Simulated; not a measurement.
# Si(111) with F: bands and core levels

Aim: core-level components, unfolded bands and work function of Si(111) with F.

Calculated with an electronic-structure code; DFT, PBE, plane-wave PAW, scalar-relativistic; PAW set soft_1.

Most raw output is cut from this account.

### 1. Set-up

The cell holds 32 atoms: 4 F, 24 Si and 4 H. Cell: a = 7.679 Å, b = 7.679 Å, c = 24.144 Å, α = 90.0°, β = 90.0°, γ = 60.0°. It derives from Si. How the cell was made: terminated face; group: F; share of top atoms: 1; rest: H; oxygen in back bonds: 0; lower face: H. Regions: ad, 4 atoms (4 F); L1, 4 atoms (4 Si); L2, 4 atoms (4 Si); L3, 4 atoms (4 Si); mid, 4 atoms (4 Si); rest, 12 atoms (8 Si and 4 H). Vacuum lies along c.

### 2. Relaxation

Levels and vacuum steps follow bond lengths, so the atoms are relaxed first. 12 atoms are held to stand for the bulk. A dipole correction cancels the field between unlike faces.

input.yaml reads:

```yaml
crystal:
  lattice:
    - [7.6791796437, 0.0, 0.0]
    - [3.8395898218, 6.6503646517, 0.0]
    - [0.0, 0.0, 24.1437769138]
  atoms:
    - { symbol: F, position: [0.0, 0.0, 0.710070217] }
    - { symbol: F, position: [0.5, 0.0, 0.710070217] }
    - { symbol: F, position: [0.0, 0.5, 0.710070217] }
    - { symbol: F, position: [0.5, 0.5, 0.710070217] }
    - { symbol: Si, position: [0.0, 0.0, 0.642557996] }
    - { symbol: Si, position: [0.5, 0.0, 0.642557996] }
    - { symbol: Si, position: [0.0, 0.5, 0.642557996] }
    - { symbol: Si, position: [0.5, 0.5, 0.642557996] }
[... 20 atom lines left out ...]
    - { symbol: H, position: [0.0, 0.0, 0.289929783] }
    - { symbol: H, position: [0.5, 0.0, 0.289929783] }
    - { symbol: H, position: [0.0, 0.5, 0.289929783] }
    - { symbol: H, position: [0.5, 0.5, 0.289929783] }
kpoints:
  mp_grid: { grid: [3, 3, 1] }
scf:
  occupations: { method: fermi_dirac, width: 0.02 }
  n_extra_bands: 23
hamiltonian:
  xc: pbe
  pseudopotentials: { kind: paw, paw: { folder: soft_1 } }
output:
  forces: true
  write_potential: true
  volumetric_format: []
efield:
  axis: 3
  dipole_correction: true
relax:
  f_tol: 0.03
  max_steps: 70
  constraints: [{ sites: [20, 21, 22, 23, 24, 25, 26, 27, 28, 29, 30, 31] }]
```

Run with:

```sh
> dft run input.yaml --threads 4 --pin off --max-ram 11264MiB --backend cpu --events-out ev --progress --plain --runs-dir out
```

The job ended after 3 min (4 threads of Intel Xeon at 2.50GHz (Skylake/Cascade Lake), shared host; peak memory 1.8 GiB).

The steps of the relaxation:

```
step  energy less that of the first step (eV)  largest force component (eV/Å)
   1                                   0.0000                          0.2977
   2                                  -0.0168                          0.1760
   3                                  -0.0188                          0.0677
   4                                  -0.0191                          0.0004
```

The run keeps the 24 symmetry operations that it works with, so distortions that break them were not tested.

The atoms that moved most (Å):

```
atom     dx     dy     dz  length
Si12  0.000  0.000  0.038   0.038
Si11  0.000  0.000  0.038   0.038
Si10  0.000  0.000  0.038   0.038
 Si9  0.000  0.000  0.038   0.038
Si16  0.000  0.000  0.023   0.023
Si15  0.000  0.000  0.023   0.023
Si14  0.000  0.000  0.023   0.023
Si13  0.000  0.000  0.023   0.023
```

Numbers from this step:

```yaml
free_energy: -18558.6448 eV
fermi_energy: -0.1347 eV
symmetry_operations: 24
gap_on_the_k_mesh: 0.9932 eV
ionisation_potential_upper_face: 6.602 eV
upper_vacuum_level_less_the_lowest_empty_level_kohn_sham_affinity: 5.609 eV
ionisation_potential_lower_face: 4.538 eV
```

The relaxation ends 0.6 meV an atom lower, with a largest force component of 3.5e-4 eV/Å on the free atoms.

### 3. Bands by layer

This is the main run. States are solved along the surface zone's path and weighed by where they lie along the normal, since photoemission sees the top layers. The cell holds 4 small cells, so the bands are unfolded.

input.yaml reads:

```yaml
crystal:
  lattice:
    - [7.6791796437, 0.0, 0.0]
    - [3.8395898218, 6.6503646517, 0.0]
    - [0.0, 0.0, 24.1437769138]
  atoms:
    - { symbol: F, position: [0.0, 0.0, 0.7105983878] }
    - { symbol: F, position: [0.5, 0.0, 0.7105983878] }
    - { symbol: F, position: [0.0, 0.5, 0.7105983878] }
    - { symbol: F, position: [0.5, 0.5, 0.7105983878] }
    - { symbol: Si, position: [0.0, 0.0, 0.6434574274] }
    - { symbol: Si, position: [0.5, 0.0, 0.6434574274] }
    - { symbol: Si, position: [0.0, 0.5, 0.6434574274] }
    - { symbol: Si, position: [0.5, 0.5, 0.6434574274] }
[... 20 atom lines left out ...]
    - { symbol: H, position: [0.0, 0.0, 0.289929783] }
    - { symbol: H, position: [0.5, 0.0, 0.289929783] }
    - { symbol: H, position: [0.0, 0.5, 0.289929783] }
    - { symbol: H, position: [0.5, 0.5, 0.289929783] }
kpoints:
  mp_grid: { grid: [3, 3, 1] }
scf:
  occupations: { method: fermi_dirac, width: 0.02 }
  n_extra_bands: 35
hamiltonian:
  xc: pbe
  pseudopotentials: { kind: paw, paw: { folder: soft_1 } }
output:
  forces: true
  write_potential: true
  volumetric_format: []
  dos:
    projected:
      site_lists:
        adsorbate: [0, 1, 2, 3]
        layer_1: [4, 5, 6, 7]
        layer_2: [8, 9, 10, 11]
        layer_3: [12, 13, 14, 15]
        middle: [16, 17, 18, 19]
        other_layers: [20, 21, 22, 23, 24, 25, 26, 27, 28, 29, 30, 31]
    de: 0.05
    e_range: [-30, 12]
    method: { smearing: { sigma: 0.12, scheme: gaussian } }
  eigenstates:
    kpoints:
      - [0.33333333, -0.33333333, 0.0]
      - [0.25, -0.375, 0.0]
      - [0.16666667, -0.41666667, 0.0]
      - [0.08333333, -0.45833333, 0.0]
      - [0.0, 0.5, 0.0]
      - [-0.08333333, 0.45833333, 0.0]
      # [... 29 more points ...]
      - [0.25, 0.5, 0.0]
      - [0.29166667, -0.41666667, 0.0]
    e_range: [-8.0, 6.0]
    unfold:
      supercell_matrix: [[2, 0, 0], [0, 2, 0], [0, 0, 1]]
      layers:
        axis: 3
        edges: [0.124256, 0.425826, 0.425926, 0.575587, 0.575687, 0.87627]
efield:
  axis: 3
  dipole_correction: true
```

Wall time 7.3 min (4 threads); peak memory 4.6 GiB.

Numbers from this step:

| Item | Value |
| --- | --- |
| Fermi energy | -0.1352 eV |
| zero of energy | valence-band maximum |
| share of occupied states in no projected shell | 0.0114 of the occupied states in the window |

A(k,E), total over k along the path and E. Zero: valence-band maximum.

Values in eV⁻¹, 12 rows by 16 columns, each cell a mean:
```
1.01 1.38 2.96 3.84 3.23 3.76 4.37 4.40 3.80 2.43 1.69 1.74 1.75 1.81 2.01 1.05
1.62 1.56 1.73 2.18 3.02 3.68 3.30 3.30 2.42 2.00 1.81 1.17 1.15 2.13 2.30 1.65
1.23 1.26 1.09 1.04 1.15 1.64 2.42 2.23 1.87 1.68 1.95 2.47 2.40 2.20 1.16 1.20
0.13 0.13 0.13 0.14 0.17 0.26 0.55 0.40 0.27 0.63 1.05 1.22 1.36 0.57 0.17 0.13
0.07 0.08 0.10 0.13 0.27 1.19 2.50 1.94 0.90 0.34 0.22 0.21 0.21 0.13 0.09 0.07
0.13 0.17 0.36 0.88 2.10 3.05 3.10 3.28 2.46 1.78 1.29 1.03 0.91 0.36 0.16 0.13
1.46 1.25 1.57 2.41 2.45 2.37 1.18 1.56 2.63 2.23 2.36 2.25 2.19 2.07 1.49 1.47
1.42 2.26 2.66 2.11 1.98 0.40 0.18 0.21 1.00 1.80 1.31 1.61 1.80 2.30 2.17 1.43
2.55 2.16 1.74 1.61 0.93 0.88 0.84 0.85 0.90 1.26 1.70 1.11 1.04 1.22 2.02 2.53
1.72 1.63 1.77 2.06 1.87 1.84 1.89 1.87 1.81 2.03 1.89 1.90 1.84 1.79 1.67 1.72
1.81 2.07 2.00 1.51 1.27 1.09 1.01 1.03 1.16 1.41 1.70 1.71 1.30 1.36 1.60 1.79
1.75 1.33 1.31 1.17 1.04 1.04 1.06 1.05 1.03 1.07 1.34 1.40 1.74 1.75 1.75 1.77
```
Columns: k along the path (Å⁻¹) from 0 to 2.58; rows upwards: E (eV) from -7.21 to 4.35.

A(k,E), top over k along the path and E. Zero: valence-band maximum.

Values in eV⁻¹, 12 rows by 16 columns, each cell a mean:
```
0.34 0.39 0.73 1.05 1.00 1.23 1.66 1.57 0.88 0.45 0.36 0.39 0.37 0.45 0.64 0.35
0.33 0.34 0.41 0.51 0.66 0.70 0.60 0.62 0.70 0.71 0.54 0.37 0.37 0.69 0.54 0.34
0.32 0.34 0.34 0.38 0.48 0.65 0.70 0.71 0.61 0.54 0.70 0.84 0.82 0.63 0.31 0.31
0.04 0.04 0.04 0.04 0.06 0.10 0.23 0.16 0.09 0.17 0.26 0.30 0.33 0.14 0.05 0.04
0.02 0.03 0.03 0.05 0.12 0.57 1.12 0.89 0.42 0.14 0.08 0.07 0.07 0.04 0.03 0.02
0.04 0.06 0.12 0.38 0.85 0.99 0.69 0.87 0.87 0.72 0.58 0.50 0.45 0.16 0.05 0.04
0.46 0.41 0.66 0.81 0.67 0.53 0.28 0.34 0.66 0.55 0.58 0.62 0.65 0.75 0.52 0.46
0.45 0.78 0.66 0.54 0.52 0.09 0.06 0.07 0.22 0.59 0.32 0.31 0.33 0.51 0.70 0.45
0.62 0.38 0.48 0.52 0.27 0.28 0.27 0.28 0.28 0.35 0.60 0.21 0.15 0.17 0.31 0.61
1.09 1.14 1.19 1.30 1.50 1.62 1.67 1.65 1.57 1.41 1.27 1.51 1.52 1.47 1.26 1.10
1.53 1.47 1.23 0.92 0.65 0.51 0.46 0.48 0.56 0.79 1.00 1.07 1.05 1.12 1.34 1.52
0.56 0.50 0.59 0.68 0.67 0.64 0.63 0.64 0.65 0.67 0.67 0.52 0.53 0.54 0.56 0.56
```
Columns: k along the path (Å⁻¹) from 0 to 2.58; rows upwards: E (eV) from -7.21 to 4.35.

A(k,E), middle over k along the path and E. Zero: valence-band maximum.

Values in eV⁻¹, 12 rows by 16 columns, each cell a mean:
```
0.26 0.41 1.12 1.38 1.04 0.98 1.02 1.09 1.24 0.90 0.63 0.66 0.66 0.66 0.60 0.29
0.62 0.63 0.70 0.84 1.15 1.52 1.41 1.40 0.88 0.71 0.70 0.42 0.42 0.71 0.92 0.63
0.59 0.58 0.48 0.44 0.42 0.56 0.90 0.82 0.68 0.53 0.55 0.76 0.71 0.83 0.53 0.58
0.06 0.05 0.05 0.05 0.06 0.09 0.18 0.13 0.09 0.30 0.51 0.57 0.64 0.27 0.07 0.06
0.03 0.03 0.04 0.04 0.08 0.35 0.68 0.55 0.28 0.11 0.08 0.08 0.08 0.05 0.03 0.03
0.05 0.07 0.13 0.27 0.60 0.95 1.25 1.17 0.71 0.46 0.39 0.33 0.29 0.12 0.06 0.05
0.68 0.54 0.53 0.82 0.90 1.01 0.48 0.68 1.04 0.95 0.91 0.80 0.75 0.74 0.64 0.69
0.48 0.80 1.04 0.81 0.77 0.17 0.06 0.07 0.43 0.60 0.57 0.80 0.92 1.00 0.73 0.49
0.65 0.58 0.41 0.45 0.35 0.31 0.29 0.29 0.33 0.42 0.37 0.19 0.16 0.26 0.60 0.64
0.35 0.28 0.35 0.47 0.20 0.11 0.11 0.11 0.12 0.37 0.36 0.19 0.15 0.16 0.22 0.34
0.19 0.38 0.44 0.21 0.18 0.16 0.15 0.15 0.17 0.19 0.35 0.38 0.16 0.15 0.16 0.19
0.75 0.43 0.29 0.22 0.18 0.19 0.19 0.19 0.18 0.19 0.28 0.42 0.67 0.69 0.71 0.77
```
Columns: k along the path (Å⁻¹) from 0 to 2.58; rows upwards: E (eV) from -7.21 to 4.35.

A(k,E), bottom over k along the path and E. Zero: valence-band maximum.

Ten even steps from '0' (0.02 eV⁻¹) to '9' (2.33 eV⁻¹), each cell a mean:
```
222356654574445876544443323422
001234555569998632211111233200
122222345666665322322211234221
432222223454334432121100132234
111111001113432233323333331111
000000000000110001122344310000
000000000000000000011111000000
000000000000000000000000000000
000000000012331100000000000000
000000001246665321100000000000
000000124454335433211111000000
001111243443223443444433211000
221012323310001232122223321122
111244233100000022211222343111
344442331000000013211111123443
555444310000000001332222234555
433221111111111111113333333334
000001100000000000100000000000
000011000000000000011000000000
000110122222222222111100000000
121122111111111111122121111111
111110000000000000001122221111
```
Columns: k along the path (Å⁻¹) from 0 to 2.58; rows upwards: E (eV) from -7.21 to 4.35.

Peaks of A(k,E) at the labelled points: for each region the eleven nearest the zero at most, each over 6 % of that point's highest, less those above the energy where the solved bands run out; weight and spread sum the levels within three half widths or 0.3 eV, so near peaks share levels. Peaks of the spectral function, the first 40 of 123 rows:

```
point  weight on  E (eV)  A (1/eV)  weight near the peak  rms spread of levels (eV)
    K      total   -5.53     3.876                     2                      0.066
    K      total   -5.03     2.698                     2                      0.222
    K      total   -4.31     2.856                     2                      0.154
    K      total   -4.03      2.93                     2                      0.154
    K      total   -3.43     4.323                     2                      0.036
    K      total   -2.29     2.921                     2                      0.116
    K      total   -2.11     2.897                     2                      0.116
    K      total    2.01     2.348                     1                          0
    K      total    2.69      3.54                     2                      0.075
    K      total    4.11     2.268                     1                          0
    K        top   -6.85     1.248                 0.563                      0.023
    K        top   -5.55     3.482                 1.859                      0.066
    K        top   -5.03     2.197                 1.738                      0.222
    K        top   -4.33     0.384                 0.132                      0.153
    K        top   -3.47     1.757                 0.801                      0.014
    K        top   -2.09     1.001                 0.588                      0.109
    K        top    2.01     0.656                 0.287                          -
    K        top    2.71     0.693                  0.38                      0.074
    K        top    4.11     0.803                 0.359                          0
    K     middle   -6.77     1.636                  0.92                      0.068
    K     middle   -5.47     0.351                  0.24                      0.227
    K     middle   -5.03      0.34                  0.23                      0.222
    K     middle   -4.33     1.201                 0.584                      0.092
    K     middle   -3.41     1.165                 0.536                      0.032
    K     middle   -2.29     1.307                 0.958                      0.116
    K     middle   -2.11     1.435                 0.958                      0.116
    K     middle    2.01     1.246                 0.551                          0
    K     middle    2.73      1.34                 0.743                      0.074
    K     middle    4.11     0.554                  0.24                          0
    K     bottom   -6.71     1.098                 0.517                      0.021
    K     bottom   -4.01     2.133                 1.283                      0.143
    K     bottom   -3.41     1.529                 0.663                      0.023
    K     bottom   -2.31       0.9                 0.452                      0.085
    K     bottom    2.01     0.444                 0.161                          0
    K     bottom    2.65     1.547                 0.875                      0.074
    K     bottom    4.11     0.909                   0.4                          0
    Γ      total   -4.21     2.309                     1                          0
    Γ      total   -1.75     2.394                     1                          0
    Γ      total   -0.95     4.818                     2                          0
    Γ      total   -0.47     5.088                     2                          0
```

The DOS has structure finer than the step of the table below, so its rows give means over 2 eV, whole bins alone (the curve runs from -26.3 to 4.52 eV). Peaks (eV: height): total -24.4: 34.9, -5.3: 33.8, -1.8: 31.7, 4.3: 45.2; Si 3p -2.9: 25.0, -2.3: 23.2, -1.8: 27.6, 4.3: 23.7; Si 3s -10.7: 8.06, -9.7: 10.6, -9.1: 12.3, -8.4: 7.62; F 2p -7.1: 7.31, -5.2: 26.1; H 1s -6.2: 1.97, -4.1: 4.02, -3.0: 1.45, 4.3: 1.37.

The DOS by E, zero at the valence-band maximum; means over each step; values in states/eV/cell:

```
E (eV)  total  Si 3p   Si 3s     F 2p     H 1s     F 2s
   -24   4.00  0.295   0.178   0.0560        0     3.46
   -22      0      0       0        0        0        0
   -20      0      0       0        0        0        0
   -18      0      0       0        0        0        0
   -16      0      0       0        0        0        0
   -14      0      0       0        0        0        0
   -12  0.815  0.108   0.681  0.00411   0.0114  0.00178
   -10   8.01   1.92    5.53    0.255    0.177   0.0653
    -8   6.85   1.73    3.19     1.47    0.255    0.136
    -6   14.8   4.66    2.74     6.83    0.430   0.0443
    -4   11.4   7.31    1.32     1.80    0.837  0.00123
    -2   16.0   14.1   0.673    0.677    0.346  0.00561
     0   2.31   2.09  0.0681   0.0563  0.00230   6.0e-4
     2   12.2   6.98    2.60    0.172    0.230   0.0675
```

Sums over each group's atoms; a table of it gives point samples, which can step over narrow peaks. DOS of the group against E, zero at the valence-band maximum; 7 of 13 lines; values in states/eV:

```
E (eV)  adsorbate: F 2p  other layers: Si 3p  layer 2: Si 3p  middle: Si 3p  layer 3: Si 3p  other layers: Si 3s  layer 1: Si 3p
   -25                0                    0               0              0               0                    0          2.0e-5
   -24           4.2e-4                    0          9.3e-5              0               0                    0         0.00213
   -23                0                    0               0              0               0                    0               0
   -22                0                    0               0              0               0                    0               0
   -21                0                    0               0              0               0                    0               0
   -20                0                    0               0              0               0                    0               0
   -19                0                    0               0              0               0                    0               0
   -18                0                    0               0              0               0                    0               0
   -17                0                    0               0              0               0                    0               0
   -16                0                    0               0              0               0                    0               0
   -15                0                    0               0              0               0                    0               0
   -14                0                    0               0              0               0                    0               0
   -13                0                    0               0              0               0                    0               0
   -12           1.3e-4               7.1e-4          3.8e-4              0          9.2e-5              0.00922          5.7e-4
   -11           0.0186               0.0572          0.0174         0.0699          0.0562                0.427          0.0350
   -10            0.241                0.564           0.278          0.240           0.223                 2.07           0.317
    -9            0.922                 1.29           0.670          0.580           0.508                 3.77           0.726
    -8            0.237                0.247          0.0713         0.0160          0.0240                0.567          0.0265
    -7             6.06                 1.23           0.466          0.908           0.920                 1.33            1.46
    -6            0.974                 1.31           0.223          0.687           0.292                 1.00           0.214
    -5             13.9                0.277           0.888          0.311           0.545               0.0867            1.20
    -4             1.04                 9.87           0.929          0.932           0.887                0.393           0.256
    -3             1.23                 6.00            2.87           4.26            4.04                0.319            1.08
    -2            0.563                 4.20            2.48           2.11            2.93                0.230           0.897
    -1            0.279                 2.90            2.03           1.24            1.23               2.8e-4            1.49
     0           0.0404                0.211           0.367          0.249           0.161                    0           0.356
     1           0.0250                0.536           0.184          0.701           0.611                0.234           0.389
     2            0.304                 2.05           0.933           1.79            1.71                0.991            1.91
     3            0.213                 4.01            1.67           2.30            2.94                 1.17            1.98
     4            0.148                 3.33            1.48           2.13            1.52                0.935            1.61
```

(Part 1 of 3 ends here.)

[Logs are printed without paths, hosts, clocks, repeated set-up lines and the standing remarks that a program may print on its own settings, such as how far it seeks lower states.]

[Hosts, paths, dates, database ids (printed as entryN), source tags and the programs' standing remarks are cut or masked in the printed files.]

[Maps of the electrostatic potential energy from the program leave out the sawtooth potential of an applied field or a dipole correction, so their vacuum need not be flat; work functions include it.]
